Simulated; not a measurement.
input.yaml

```yaml
crystal:
  lattice:
    - [3.3069691695, 0.0, 0.0]
    - [-1.6534845847, 2.8639193103, 0.0]
    - [0.0, 0.0, 3.2429662527]
  atoms:
    - { symbol: P, position: [0.3333333333, 0.6666666667, 0.25] }
    - { symbol: P, position: [0.6666666667, 0.3333333333, 0.75] }
hamiltonian:
  xc: rpbe
  pseudopotentials:
    kind: paw
    paw:
      P: "pseudopotentials/P.paw"
basis:
  ecutwfc: 420
  fft_grid_basis: typed
kpoints:
  mp_grid: { grid: [18, 18, 16], shift: [0, 0, 0] }
magnetization:
  spin_polarized: false
scf:
  occupations: { method: fermi_dirac, width: 0.1 }
output:
  write_density: true
  write_potential: true
  elf: true
  volumetric_format: npy
```

Terminal output

```
Engine: dft, x86_64-unknown-linux-gnu
Pseudopotentials: kind: paw
Pseudopotential: P, paw, valence charge 5, recommended cutoff 420 eV (normal) 
Functional definition: RPBE
  parameter kappa = 0.804
  parameter beta = 0.06672455060314922
  exchange = rpbe_x(kappa = kappa, mu = beta*pi^2/3)
  correlation = pbe_c(beta = beta)
Crystal: 2 atoms, lattice volume = 30.714 Å³
Basis set: ecut = 420 eV, 611 PW (Γ)
Bands: 9, of which v1, the nominal top of the filled ones, is band 5 counted from 1 (4 counted from 0)
Symmetry: 24 space group operations
Space group: P63/mmc (ITA 194), of the structure as read, at distance tolerance 3.1e-5 Å
k-points: 333 of 5184
Non-local potential: P, projectors of the file, l = 0: 2, l = 1: 2, l = 2: 2
PAW form: soft (Blöchl's): semilocal exchange-correlation on the pseudo side does not see the compensation charge
PAW frozen core: P, regenerated for the run's functional, and the local potential with it (the file was generated under x = pbe(κ = 0.804, μ = 0.2195149727645171), c = pbe(β = 0.06672455060314922))
PAW one-centre angular grid: P, 110 points (default); XC on 64 Gauss nodes
Initial density: superposition of atomic densities (neutral atoms: chi_scale 0, normalization atom), corrected by the library's trained network
Initial wavefunctions: pseudopotential atomic-orbital guess
Functional: x = rpbe, c = pbe(β = 0.06672455060314922)
SCF iter   1: F=—  HF=-1516.958864 eV  |F-HF|=—  |Δ(HF+E_count)|=         —  Δρ=4.69e-3  dr2=3.07e-3  ethr=1.77e-3  ⟨swp⟩=5.8  Hψ=24283  notcnv=0
SCF iter   2: F=—  HF=-1516.959827 eV  |F-HF|=—  |Δ(HF+E_count)|=   9.63e-4  Δρ=2.73e-3  dr2=1.05e-3  ethr=3.07e-5  ⟨swp⟩=2.0  Hψ=6565  notcnv=0
SCF iter   3: F=—  HF=-1516.960523 eV  |F-HF|=—  |Δ(HF+E_count)|=   6.96e-4  Δρ=1.57e-4  dr2=4.70e-6  ethr=1.05e-5  ⟨swp⟩=2.3  Hψ=4636  notcnv=0
SCF iter   4: F=—  HF=-1516.960525 eV  |F-HF|=—  |Δ(HF+E_count)|=   2.04e-6  Δρ=2.53e-5  dr2=9.57e-8  ethr=4.70e-8  ⟨swp⟩=2.3  Hψ=4661  notcnv=0
iter 5 did not close the SCF: its close was put off for the readings that it lacked (scf_convergence_deferred on its scf_iter line)
SCF iter   5: F=-1516.960525 eV  HF=-1516.960525 eV  |F-HF|=9.22e-10  |Δ(HF+E_count)|=   2.09e-7  Δρ=5.07e-6  dr2=8.28e-9  ethr=9.57e-10  ⟨swp⟩=2.0  Hψ=4745  notcnv=0
SCF iter   6: F=-1516.960525 eV  HF=-1516.960525 eV  |F-HF|=2.75e-11  |Δ(HF+E_count)|=  8.05e-11  Δρ=2.64e-7  dr2=1.54e-11  ethr=8.28e-11  ⟨swp⟩=2.3  Hψ=14182  notcnv=0
SCF 1 converged in 6 iterations: F = -1516.960525 eV  dr2 = 1.54e-11
SCF converged after 6 iterations
Free energy (F): -1516.960525 eV
Harris-Foulkes:  -1516.960525 eV  (|F-HF|=2.75e-11)
Internal energy: -1516.933829 eV  (E = F + TS)
E sigma→0 (E₀):  -1516.947177 eV
Entropy (-TS):   -0.026696 eV (-13.348 meV/atom)
Fermi energy:    10.390759 eV
--- Per-component energies (eV) ---
  E_band       = 38.227865
  E_kinetic    = 139.857045
  E_local      = -57.052451  (includes V_loc(G=0)·N_el)
  E_nonlocal   = 65.450086
  E_hartree    = 12.783489
  E_xc         = -122.953738
  E_vxc        = -121.571170  (∫ρ·V_xc dr)
  E_paw        = -1144.556469  (= ΣΔE_a)
  E_vpaw       = -14.022610  (= ΣTr[D̂ρ^β])
  E_aug_tail   = 0.000006  (compensation charges beyond the density's cutoff)
  E_ewald      = -410.400696
  E_core_change = -0.061100  (= ΣΔE_core)
  E_smearing   = -0.026696  (= −TS)
  E_closure    = 0.000000  (closes the sum)
  Σ components = -1516.960525   (vs F -1516.960525, Δ=0.00e0)
--- Band table (eV; the first three rows and the last of 333) ---
  k-point 0: bands = ["-5.7390", "6.4497", "6.8825", "8.6330", "8.6330", "12.5775", "12.5775", "13.1709", "18.3369"]
  k-point 1: bands = ["-5.6868", "5.3443", "7.9210", "8.6786", "8.6786", "12.6016", "12.6016", "13.3716", "18.1817"]
  k-point 2: bands = ["-5.5302", "4.0471", "8.8150", "8.8150", "9.0010", "12.6660", "12.6660", "13.9871", "17.7572"]
  k-point 332: bands = ["0.9813", "0.9813", "3.3291", "3.3291", "6.4525", "6.4525", "17.4771", "17.4771", "21.0219"]
```

Cost: the run behind this (2 atoms in its input) needed 1.7 s on 2 threads of AMD EPYC 9R45 (Zen 5). The host was shared with other jobs. The program was a development build.
